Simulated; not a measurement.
Structure optimisation: zinc, beta-Sn type

All numbers below come from an electronic-structure code, DFT, BLYP, plane waves (420 eV) with PAW, scalar-relativistic. (PAW data from PBE, frozen cores regenerated.)

k-point mesh 13×13×9, Fermi-Dirac smearing 0.1 eV, no spin polarisation. Cell and atoms relax.

Starting structure:

```yaml
crystal:
  lattice:
    - [-2.44552, 2.44552, 1.33525]
    - [2.44552, -2.44552, 1.33525]
    - [2.44552, 2.44552, -1.33525]
  atoms:
    - { symbol: Zn, position: [0.00000, 0.00000, 0.00000] }
    - { symbol: Zn, position: [0.75000, 0.25000, 0.50000] }
```

Problem. The pressure at the start is 11.2 GPa. By how much does the volume change?

Solution. From 15.97 to 18.86 Å³ per atom, 18.1 %. The final cell has a = 2.637 Å, b = 7.526 Å, c = 3.803 Å, β = 91.06°.

The cell has left the beta-Sn structure type; it ends in C2/c.

Problem. How much energy does the relaxation gain?

Solution. 142.2 meV per atom.

The k-point mesh keeps fewer symmetry operations than the starting structure has, so the cell can leave it.

The BLYP relaxation behind this (2 atoms in its input) took 2.1 min on 2 threads of Intel Xeon Platinum 8488C (Sapphire Rapids). The host was shared, so the time is rough. The program was a development build.
